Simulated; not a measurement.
LiFe$_{2}$ in the program, settings compared

Launch command:

```bash
dft run input.yaml --threads 1 --pin off --max-ram 2560MiB --backend cpu --events-out ev --progress --plain --runs-dir out
```

Input:

```yaml
crystal:
  lattice:
    - [-0.118539, 3.096558, 3.198039]
    - [3.173826, -0.118201, 3.197701]
    - [3.256295, 3.178689, -0.20067]
  atoms:
    - { symbol: Li, position: [0.014067, 0.000374, 0.989966] }
    - { symbol: Li, position: [0.243168, 0.238168, 0.242] }
    - { symbol: Fe, position: [0.609972, 0.636384, 0.641625], spin: -1.5 }
    - { symbol: Fe, position: [0.112285, 0.63092, 0.622012], spin: -1.7 }
    - { symbol: Fe, position: [0.620705, 0.630431, 0.115327], spin: -1.8 }
    - { symbol: Fe, position: [0.624649, 0.145482, 0.620756], spin: -1.8 }
kpoints:
  mp_grid: { grid: [5, 5, 5], shift: [0.0, 0.5, 0.0] }
magnetization:
  spin_polarized: true
scf:
  occupations: { method: gaussian, width: 0.0109 }
hamiltonian:
  pseudopotentials: { kind: paw }
  xc: lda
basis:
  ecutwfc: 420
output:
  forces: true
  stress: true
  eigenvalues: true
```

Origin of the cell: a cell with some sites substituted, so it need not be a known compound.

Output of this run (shortened):

```
SCF iter   1: F=—  HF=-18083.568232 eV  Δρ=1.59e-1  dr2=1.36e1  dr2_m=4.08e0  M=-3.284 μB ∫|m|=3.487 μB
SCF iter   2: F=—  HF=-18077.710182 eV  Δρ=4.71e-2  dr2=6.34e-1  dr2_m=7.15e-1  M=-6.287 μB ∫|m|=6.495 μB  defer=432
SCF iter   3: F=—  HF=-18078.581530 eV  Δρ=4.04e-2  dr2=3.08e-1  dr2_m=9.40e-1  M=-6.929 μB ∫|m|=7.153 μB  defer=431
SCF iter   4: F=—  HF=-18080.379937 eV  Δρ=2.96e-2  dr2=4.40e-1  dr2_m=2.95e-1  M=-7.145 μB ∫|m|=7.399 μB  defer=431
SCF iter   5: F=—  HF=-18081.128704 eV  Δρ=2.65e-2  dr2=5.17e-1  dr2_m=1.34e-1  M=-7.175 μB ∫|m|=7.454 μB  defer=421
[… 8 lines left out …]
SCF iter  14: F=—  HF=-18081.104095 eV  Δρ=3.87e-5  dr2=1.88e-6  dr2_m=6.62e-8  M=-7.021 μB ∫|m|=7.324 μB  defer=424
SCF iter  15: F=—  HF=-18081.104095 eV  Δρ=1.06e-5  dr2=1.38e-7  dr2_m=2.61e-8  M=-7.021 μB ∫|m|=7.324 μB  defer=424
SCF iter  16: F=—  HF=-18081.104095 eV  Δρ=3.54e-6  dr2=2.18e-8  dr2_m=1.40e-9  M=-7.021 μB ∫|m|=7.324 μB  defer=424
SCF iter  17: F=—  HF=-18081.104095 eV  Δρ=3.94e-6  dr2=2.71e-8  dr2_m=2.21e-10  M=-7.021 μB ∫|m|=7.324 μB  defer=424
SCF iter  18: F=-18081.104095 eV  HF=-18081.104095 eV  Δρ=7.28e-6  dr2=8.14e-8  dr2_m=3.23e-9  M=-7.021 μB ∫|m|=7.324 μB
SCF 1 converged in 18 iterations: F = -18081.104095 eV  dr2 = 8.14e-8
SCF converged after 18 iterations
Magnetization: -7.0213 μB (31.4893 up, 38.5107 down)
Absolute magnetization: 7.3241 μB (∫|ρ↑−ρ↓|, with the PAW one-centre terms)
Spin contamination: 0.1004 ħ² per cell (⟨S²⟩ above its minimum at these occupations)
Per-site moments (μB) at R_I (Å): [(0.039337, 1.061604), (0.040520, 1.065780), (-1.464546, 0.893760), (-1.675013, 0.902645), (-1.831549, 0.893760), (-1.801460, 0.918416)]
Free energy (F): -18081.104095 eV
Harris-Foulkes:  -18081.104095 eV  (|F-HF|=7.75e-8)
Internal energy: -18081.103752 eV  (E = F + TS)
E sigma→0 (E₀):  -18081.103923 eV
Entropy (-TS):   -0.000343 eV (-0.057 meV/atom)
Fermi energy:    12.650203 eV
--- Per-component energies (eV) ---
  E_band       = -1311.270669
  E_kinetic    = 1468.161492
  E_local      = -11546.679202  (includes V_loc(G=0)·N_el)
  E_nonlocal   = 824.069535
  E_hartree    = 4903.690783
  E_xc         = -492.750844
  E_vxc        = -637.973851  (∫ρ·V_xc dr)
  E_paw        = -5263.661039  (= ΣΔE_a)
  E_vpaw       = -1226.227959  (= ΣTr[D̂ρ^β])
  E_aug_tail   = 0.003207  (compensation charges beyond the density's cutoff)
  E_ewald      = -7975.543827
  E_core_change = 1.606143  (= ΣΔE_core)
  E_smearing   = -0.000343  (= −TS)
[… 3 lines left out …]
  atom   2  Li     0.232635     0.090834     0.252052
  atom   3  Fe    -0.507513    -0.737242    -0.135274
  atom   4  Fe    -0.237211     0.225309     0.346296
  atom   5  Fe     0.573602     0.660667    -0.092233
  atom   6  Fe    -0.274433    -0.125114    -0.175967
  max |Σ_I F_I| component: 2.28e-5 eV/Å
--- Stress (GPa, compression-positive) ---
        2.101319       0.704555       4.393608
        0.704553       4.438097       4.451280
        4.393607       4.451282       1.045061
  P = ⅓ Tr σ = 2.5282 GPa (25.282 kbar)
```

The same input was run again with these changes:

1. `hamiltonian.hubbard` default → { sites: [{ species: Fe, l: d, u_eff: 2.0 }], double_counting: fll }; `scf.algorithm` default → direct_min
2. `scf.mixing.preconditioner` default → kerker
3. `scf.occupations.method` gaussian → methfessel_paxton; `scf.occupations.width` 0.0109 → 0.001; `hamiltonian.hubbard` default → { sites: [{ species: Fe, l: d, u_eff: 2.0 }], double_counting: fll }

| run | end | SCF iterations | P (GPa) | max force component (eV/Å) | moment (μB) | ΔE(σ→0) (meV/atom) |
| --- | --- | --- | --- | --- | --- | --- |
| base | converged | 18 | 2.53 | 0.737 | 7.02 | 0 |
| 1 | converged | 19 | 10.78 | 1.223 | 9.17 | – |
| 2 | converged | 18 | 2.53 | 0.737 | 7.02 | 0.00 |
| 3 | converged | 33 | 10.71 | 1.217 | 9.15 | – |

Energies are compared only where functional, datasets, charge and starting cell are the same.

Caveats of the base run: one start, so the magnetic state may not be the lowest; the k mesh is coarse if the cell is a metal.

The base run took 150 s of wall time on 1 CPU thread(s) of a shared host, from the program's own first density.
